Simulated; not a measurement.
**Guessed and relaxed cells of LaZr4O3**

The guess for LaZr4O3 was proposed by analogy with related compounds (P-3m1, No. 164). Its size is a guess.

start.cif

```cif
data_structure
_symmetry_space_group_name_H-M 'P-3m1'
_symmetry_Int_Tables_number 164
_cell_length_a 3.2700
_cell_length_b 3.2700
_cell_length_c 13.0000
_cell_angle_alpha 90.000
_cell_angle_beta 90.000
_cell_angle_gamma 120.000
_cell_volume 120.38
loop_
_atom_site_label
_atom_site_type_symbol
_atom_site_symmetry_multiplicity
_atom_site_Wyckoff_symbol
_atom_site_fract_x
_atom_site_fract_y
_atom_site_fract_z
_atom_site_occupancy
La1 La 1 a 0.00000 0.00000 0.00000 1
Zr1 Zr 2 d 0.66667 0.33333 0.40700 1
Zr2 Zr 2 d 0.66667 0.33333 0.78000 1
O1 O 2 c 0.00000 0.00000 0.31500 1
O2 O 1 b 0.00000 0.00000 0.50000 1
```

Theory: DFT PBE, scalar-relativistic, plane waves, PAW. Cutoff 420 eV, Gaussian smearing, Γ-centred meshes. Cell and atoms relax first on a coarse mesh, the cell is then made exact in the group found at 0.06 to 0.08 Å, and last on a converged mesh; the steps can't lower the symmetry of their start. No spin polarisation.

end.cif

```cif
data_structure
_symmetry_space_group_name_H-M 'P-3m1'
_symmetry_Int_Tables_number 164
_cell_length_a 3.2123
_cell_length_b 3.2123
_cell_length_c 14.4473
_cell_angle_alpha 90.000
_cell_angle_beta 90.000
_cell_angle_gamma 120.000
_cell_volume 129.11
loop_
_atom_site_label
_atom_site_type_symbol
_atom_site_symmetry_multiplicity
_atom_site_Wyckoff_symbol
_atom_site_fract_x
_atom_site_fract_y
_atom_site_fract_z
_atom_site_occupancy
La1 La 1 a 0.00000 0.00000 0.00000 1
Zr1 Zr 2 d 0.66667 0.33333 0.40043 1
Zr2 Zr 2 d 0.66667 0.33333 0.79405 1
O1 O 2 c 0.00000 0.00000 0.30900 1
O2 O 1 b 0.00000 0.00000 0.50000 1
```

The symmetry stays P-3m1 (No. 164). The volume per atom grows by 7.2 %, from 15.0 to 16.1 Å³. The shortest distance goes from 2.23 Å (Zr–O) to 2.28 Å (Zr–O). The ratio c/a of the conventional cell changes by a factor of 1.13.

| Quantity | Value |
| --- | --- |
| Volume per atom | 16.14 Å³ |
| Density | 7.10 g/cm³ |
| Formation energy | −1.69 eV/atom |
| Gap on the 12×12×2 mesh of the 8-atom cell | 0 eV (a metal) |

Energies over the elements count from the elements' standard structures at the same level (O₂ as a molecule), with no fitted energy shifts.

The last run used Gaussian smearing of 0.10 eV. An odd number of electrons in the primitive cell allows no gap without spin; a larger cell or a magnetic state could open one. Symmetry constrained the relaxation, so the result can be a saddle point. Another cell of the same search, in P-3m1, lies 255 meV/atom lower, so this cell isn't the stable form at this level.

Wall-clock times with 8 atoms in the input, where recorded: PBE single point, 15 s; PBE cell relaxation (3 runs), 29 to 88 s each. They ran on one thread of Intel Xeon 6975P-C (Granite Rapids). Launch command: `dft run input.yaml --threads 1 --pin off --max-ram 2560MiB --backend cpu --events-out ev --progress --plain --runs-dir out`. The times give a sense of scale, and aren't a controlled comparison. The hosts were shared, so the times are rough. The program was a development build.
